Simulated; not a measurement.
# TiAs (F-43m): further runs

One crystal, TiAs, is run at these levels: PBE; tasks: density of states, electric field gradients.

Program: an electronic-structure code. These are calculated values, not measurements. Logs are shortened: lines on timing, memory, paths and dates and some standing lists are left out, and cuts for length are marked.

**1. The crystal as given**

The structure is cubic, space group F-43m (No. 216). Conventional cell: a = 5.763 Å, b = 5.763 Å, c = 5.763 Å, α = 90.00°, β = 90.00°, γ = 90.00°. Ti (site symmetry -43m) is surrounded by 4 As at 2.50 Å. As (site symmetry -43m) is surrounded by 4 Ti at 2.50 Å.

The cell was built by a generator and needn't be a form met in nature.

**2. Density of states, PBE**

File input.yaml:

```yaml
crystal:
  lattice:
    - [0.0, 2.88157, 2.88157]
    - [2.88157, 0.0, 2.88157]
    - [2.88157, 2.88157, 0.0]
  atoms:
    - { symbol: Ti, position: [0.0, 0.0, 0.0] }
    - { symbol: As, position: [0.75, 0.75, 0.75] }
kpoints:
  mp_grid: { grid: [8, 8, 8] }
scf:
  occupations: { method: fermi_dirac, width: 0.05 }
hamiltonian:
  xc: pbe
  pseudopotentials: { kind: all_electron, datasets: crystal }
output:
  forces: true
  stress: true
  eigenvalues: true
  dos: { projected: false, de: 0.1, e_range: [-10, 10] }
  elf: true
  volumetric_format: npy
```

Potentials or basis: all-electron PAW datasets made for the crystal.

On the command line:

```console
$ dft run input.yaml --threads 1 --pin off --max-ram 3072MiB --backend cpu --events-out ev --progress --plain --runs-dir out
```

The program printed:

```text
Warning: RAYON_NUM_THREADS=1 ignored (pool sized by the plan → 1); use --threads N
hamiltonian.pseudopotentials.datasets: crystal makes datasets for this crystal and solves the spheres of its atoms anew in each pass: cutoff 320.0 eV, the density's 1280.0 eV; for an error of 0.50 meV an atom under PBE, 1.0 meV for the cell; an energy difference from a run of another recipe may be off by several times the error for the cell, under r2SCAN by more, where some 0.1 meV an atom stays at smaller errors; Ti in spheres of 1.175 Å, 12 of its electrons in bands; As in spheres of 1.312 Å, 15 of its electrons in bands
band count auto-derived: 20 (N_el = 27.0; filled up to band 14; 18 by the electrons, moments and atoms)
Engine: dft, aarch64-unknown-linux-gnu
Pseudopotentials: kind: all_electron
Pseudopotential: Ti, paw, valence charge 12, recommended cutoff 320 eV (normal), crystal/all_electron/pbe/scalar/gaussian/Ti, Koelling and Harmon's equation, gaussian nucleus
Pseudopotential: As, paw, valence charge 15, recommended cutoff 320 eV (normal), crystal/all_electron/pbe/scalar/gaussian/As, Koelling and Harmon's equation, gaussian nucleus
Functional definition: PBE
  parameter kappa = 0.804
  parameter beta = 0.06672455060314922
  exchange = pbe_x(kappa = kappa, mu = beta*pi^2/3)
  correlation = pbe_c(beta = beta)
Crystal: 2 atoms, lattice volume = 47.854 Å³
Basis set: ecut = 320 eV, 609 PW (Γ), exchange–correlation on 48×48×48 points (8 copies of the dense FFT grid, shifted against one another)
Bands: 20, of which v1, the nominal top of the filled ones, is band 14 counted from 1 (13 counted from 0)
Symmetry: 24 space group operations
Space group: F-43m (ITA 216), of the structure as read, at distance tolerance 3.6e-5 Å
k-points: 29 of 512 (time reversal used)
Non-local potential: Ti, projectors of the file, l = 0: 2, l = 1: 2, l = 2: 2
Non-local potential: As, projectors of the file, l = 0: 1, l = 1: 1, l = 2: 2
PAW form: soft (Blöchl's): semilocal exchange-correlation on the pseudo side does not see the compensation charge
PAW one-centre angular grid: Ti, 590 points (default); XC on its mesh's 1899 points in the sphere
PAW one-centre angular grid: As, 590 points (default); XC on its mesh's 1893 points in the sphere
Initial density: superposition of atomic densities (neutral atoms: chi_scale 0, normalization atom)
Initial wavefunctions: pseudopotential atomic-orbital guess
Functional: x = pbe(κ = 0.804, μ = 0.2195149727645171), c = pbe(β = 0.06672455060314922)
iter 1 solved again at ethr=6.84e-3 eV; its pass at ethr=1.00e-1 eV (dr2=1.85e0 eV) is discarded
SCF iter   1: F=—  HF=-84758.134337 eV  |F-HF|=—  |Δ(HF+E_count)|=         —  Δρ=5.26e-2  dr2=1.75e0  ethr=6.84e-3  ⟨swp⟩=3.0  Hψ=2893  notcnv=0
preconditioner: auto → Kerker (q_TF=auto, 2.480 Å⁻¹)  [metal: Δε(μ)=0.053 eV  Ē_g=7.708 eV  σ=0.050 eV  W_gap=0.25  n_scr=14 (ndim 8)  ℏωp=16.1 eV  f_vac=0.000  D(μ)=2.14/eV (n_scr^D=14)]
SCF iter   2: F=—  HF=-84757.866647 eV  |F-HF|=—  |Δ(HF+E_count)|=   2.68e-1  Δρ=2.35e-2  dr2=2.64e-1  ethr=6.50e-3  ⟨swp⟩=3.0  Hψ=1320  notcnv=0
SCF iter   3: F=—  HF=-84757.850983 eV  |F-HF|=—  |Δ(HF+E_count)|=   1.57e-2  Δρ=1.41e-2  dr2=1.15e-1  ethr=9.76e-4  ⟨swp⟩=2.3  Hψ=1171  notcnv=0  defer=1
SCF iter   4: F=—  HF=-84757.840025 eV  |F-HF|=—  |Δ(HF+E_count)|=   1.10e-2  Δρ=4.43e-3  dr2=1.68e-2  ethr=4.26e-4  ⟨swp⟩=3.1  Hψ=1480  notcnv=0  defer=3
SCF iter   5: F=—  HF=-84757.840544 eV  |F-HF|=—  |Δ(HF+E_count)|=   5.20e-4  Δρ=3.66e-3  dr2=7.04e-3  ethr=6.24e-5  ⟨swp⟩=3.2  Hψ=1587  notcnv=0
iter 6 solved again at ethr=8.44e-7 eV; its pass at ethr=2.61e-5 eV (dr2=2.28e-4 eV) is discarded
SCF iter   6: F=—  HF=-84757.839954 eV  |F-HF|=—  |Δ(HF+E_count)|=   5.91e-4  Δρ=5.57e-4  dr2=2.27e-4  ethr=8.44e-7  ⟨swp⟩=2.9  Hψ=2431  notcnv=0
SCF iter   7: F=—  HF=-84757.840107 eV  |F-HF|=—  |Δ(HF+E_count)|=   1.53e-4  Δρ=4.39e-4  dr2=8.82e-5  ethr=8.39e-7  ⟨swp⟩=3.0  Hψ=1154  notcnv=0
SCF iter   8: F=—  HF=-84757.840133 eV  |F-HF|=—  |Δ(HF+E_count)|=   2.60e-5  Δρ=1.48e-4  dr2=1.55e-5  ethr=3.27e-7  ⟨swp⟩=3.0  Hψ=1212  notcnv=0
SCF iter   9: F=—  HF=-84757.840135 eV  |F-HF|=—  |Δ(HF+E_count)|=   1.90e-6  Δρ=4.79e-5  dr2=1.06e-6  ethr=5.75e-8  ⟨swp⟩=3.3  Hψ=1120  notcnv=0
SCF iter  10: F=—  HF=-84757.840135 eV  |F-HF|=—  |Δ(HF+E_count)|=   2.87e-7  Δρ=2.17e-5  dr2=2.64e-7  ethr=3.93e-9  ⟨swp⟩=2.8  Hψ=1036  notcnv=0
SCF iter  11: F=-84757.840135 eV  HF=-84757.840135 eV  |F-HF|=1.02e-8  |Δ(HF+E_count)|=   2.91e-9  Δρ=5.08e-6  dr2=1.72e-8  ethr=9.78e-10  ⟨swp⟩=3.1  Hψ=1108  notcnv=0
SCF 1 converged in 11 iterations: F = -84757.840134 eV  dr2 = 1.72e-8
  Residual-converged pass: ⟨swp⟩=3.8  Hψ=1266  notcnv=0  max |occ|·‖R‖ = 4.9e-6 eV (tolerance 5.3e-6 eV)  dr2=1.79e-8  dr2_onsite=4.15e-9  max |Δocc| = 7.3e-10
SCF converged after 11 iterations
Free energy (F): -84757.840134 eV
Harris-Foulkes:  -84757.840134 eV  (|F-HF|=1.02e-8)
Internal energy: -84757.821112 eV  (E = F + TS)
E sigma→0 (E₀):  -84757.830623 eV
Entropy (-TS):   -0.019022 eV (-9.511 meV/atom)
Past the cutoff: the bands carry plane waves up to 1.75 times it, of which those up to 1.5 times it add -0.000403 eV an atom, each by itself; the spheres take 0.000258 eV an atom off the energy for waves past 1.75 times it
By the cutoff:   a pressure is off by up to 0.006 GPa (1.2 times the spheres' own share and the shells' term, over an atom's volume, and 0.004 GPa: a bound that held against runs at twice the plane waves)
Past the cutoffs: a stress includes 0.0021 GPa for waves and charges beyond them, in addition to the slope of what the spheres take
In the spheres:  the bands' charges fall short by 1.1e-6 e at most (sound up to 1e-3)
Fermi energy:    9.254090 eV
--- Per-component energies (eV) ---
  E_band       = -456.656921
  E_kinetic    = 283.115454
  E_local      = -2638.987326  (includes V_loc(G=0)·N_el)
  E_nonlocal   = -975.230209
  E_hartree    = 1243.507490
  E_xc         = -132.671970
  E_vxc        = -171.994852  (∫ρ·V_xc dr)
  E_paw        = -87582.275256  (= ΣΔE_a)
  E_vpaw       = -6959.520810  (= ΣTr[D̂ρ^β])
  E_ewald      = -2474.229071
  E_smearing   = -0.019022  (= −TS)
  E_closure    = 7518.949776  (closes the sum)
  Σ components = -84757.840134   (vs F -84757.840134, Δ=0.00e0)
  The terms above E_closure are by the made datasets' own strengths, without shells solved beside the bands.
--- Forces (eV/Å), atoms counted from 1 ---
  atom   1  Ti    -0.00000000     0.00000000    -0.00000000
  atom   2  As     0.00000000    -0.00000000    -0.00000000
  max |Σ_I F_I| component: 3.05e-16 eV/Å
--- Stress (GPa, compression-positive) ---
        0.046425       0.000000      -0.000000
       -0.000000       0.046425      -0.000000
       -0.000000      -0.000000       0.046425
  P = ⅓ Tr σ = 0.0464 GPa (0.464 kbar)
--- Band table (eV; the first three rows and the last of 29) ---
  k-point 0: bands = ["-48.3557", "-25.7719", "-25.7719", "-25.7719", "-25.7247", "-25.7247", "-24.5790", "-24.5790", "-24.5790", "-2.2278", "6.7379", "6.7379", "6.7379", "9.6491", "9.6491", "12.0958", "13.7653", "13.7653"]
  k-point 1: bands = ["-48.3555", "-25.7707", "-25.7707", "-25.7673", "-25.7247", "-25.7247", "-24.5878", "-24.5808", "-24.5808", "-2.1103", "6.4454", "6.7883", "6.7883", "9.6120", "9.6120", "12.2068", "13.4175", "13.5310"]
  k-point 2: bands = ["-48.3550", "-25.7679", "-25.7679", "-25.7559", "-25.7248", "-25.7248", "-24.6093", "-24.5849", "-24.5849", "-1.8064", "5.8485", "6.8970", "6.8970", "9.5954", "9.5954", "11.3410", "12.9755", "12.9755"]
  k-point 28: bands = ["-48.3539", "-25.7567", "-25.7559", "-25.7367", "-25.7259", "-25.7251", "-24.6367", "-24.6075", "-24.6062", "-1.0087", "5.8556", "6.2243", "7.2781", "8.6707", "9.5612", "10.1229", "10.5805", "11.3720"]
```

Run time: 11 s. Hardware: 1 thread of Arm Neoverse V1, shared host; peak memory 0.44 GiB.

Results:

* Free energy: -84757.8401 eV
* Pressure: 0.0 GPa
* Band gap on the k mesh: none (metal or under the smearing width)

States per cell in windows of 1 eV (zero at the Fermi level; states under -8 eV left out):
| from (eV) | total |
| --- | --- |
| -8.0 | 0.00 |
| -7.0 | 0.00 |
| -6.0 | 0.00 |
| -5.0 | 0.03 |
| -4.0 | 1.92 |
| -3.0 | 3.41 |
| -2.0 | 0.65 |
| -1.0 | 0.90 |
| 0.0 | 4.12 |
| 1.0 | 1.83 |
| 2.0 | 2.30 |
| 3.0 | 0.76 |
| 4.0 | 0.30 |
| 5.0 | 1.36 |
| 6.0 | 0.63 |
| 7.0 | 1.80 |

Caveat: the program warned that the printed levels may be off, so bands, gaps and densities of states are rough; the density of states is complete only up to the lowest level of the last band computed.

**3. Electric field gradients, PBE**

input.yaml: that of step 2 with these lines changed.

```diff
@@ -19,3 +19,3 @@
   eigenvalues: true
-  dos: { projected: false, de: 0.1, e_range: [-10, 10] }
+  efg: {}
   elf: true
```

Potentials or basis: all-electron PAW datasets made for the crystal.

On the command line:

```console
$ dft run input.yaml --threads 1 --pin off --max-ram 3072MiB --backend cpu --events-out ev --progress --plain --runs-dir out
```

The program printed:

```text
Warning: RAYON_NUM_THREADS=1 ignored (pool sized by the plan → 1); use --threads N
hamiltonian.pseudopotentials.datasets: crystal makes datasets for this crystal and solves the spheres of its atoms anew in each pass: cutoff 320.0 eV, the density's 1280.0 eV; for an error of 0.50 meV an atom under PBE, 1.0 meV for the cell; an energy difference from a run of another recipe may be off by several times the error for the cell, under r2SCAN by more, where some 0.1 meV an atom stays at smaller errors; Ti in spheres of 1.175 Å, 12 of its electrons in bands; As in spheres of 1.312 Å, 15 of its electrons in bands
band count auto-derived: 20 (N_el = 27.0; filled up to band 14; 18 by the electrons, moments and atoms)
Engine: dft, aarch64-unknown-linux-gnu
Pseudopotentials: kind: all_electron
Pseudopotential: Ti, paw, valence charge 12, recommended cutoff 320 eV (normal), crystal/all_electron/pbe/scalar/gaussian/Ti, Koelling and Harmon's equation, gaussian nucleus
Pseudopotential: As, paw, valence charge 15, recommended cutoff 320 eV (normal), crystal/all_electron/pbe/scalar/gaussian/As, Koelling and Harmon's equation, gaussian nucleus
Functional definition: PBE
[... 70 lines left out ...]
--- PAW observables at the nuclei: V_zz in 10²¹ V/m², potentials from the cell's mean, atoms counted from 1 ---
  atom   1  Ti V_zz =    -0.000000   η = 0.0000   by run symmetry: forbidden
            electrostatic potential = -2525.536989 V   contact ρ = 56832.094785 e/Å³
  atom   2  As V_zz =    -0.000000   η = 0.0000   by run symmetry: forbidden
            electrostatic potential = -4514.596248 V   contact ρ = 235562.212105 e/Å³
--- Band table (eV; the first three rows and the last of 29) ---
  k-point 0: bands = ["-48.3557", "-25.7719", "-25.7719", "-25.7719", "-25.7247", "-25.7247", "-24.5790", "-24.5790", "-24.5790", "-2.2278", "6.7379", "6.7379", "6.7379", "9.6491", "9.6491", "12.0958", "13.7653", "13.7653"]
  k-point 1: bands = ["-48.3555", "-25.7707", "-25.7707", "-25.7673", "-25.7247", "-25.7247", "-24.5878", "-24.5808", "-24.5808", "-2.1103", "6.4454", "6.7883", "6.7883", "9.6120", "9.6120", "12.2068", "13.4175", "13.5310"]
  k-point 2: bands = ["-48.3550", "-25.7679", "-25.7679", "-25.7559", "-25.7248", "-25.7248", "-24.6093", "-24.5849", "-24.5849", "-1.8064", "5.8485", "6.8970", "6.8970", "9.5954", "9.5954", "11.3410", "12.9755", "12.9755"]
  k-point 28: bands = ["-48.3539", "-25.7567", "-25.7559", "-25.7367", "-25.7259", "-25.7251", "-24.6367", "-24.6075", "-24.6062", "-1.0087", "5.8556", "6.2243", "7.2781", "8.6707", "9.5612", "10.1229", "10.5805", "11.3720"]
```

Run time: 12 s. Hardware: 1 thread of Arm Neoverse V1, shared host; peak memory 0.44 GiB.

Results:

```
Free energy            : -84757.8401 eV
Pressure               : 0.0 GPa
Band gap on the k mesh : none (metal or under the smearing width)
```
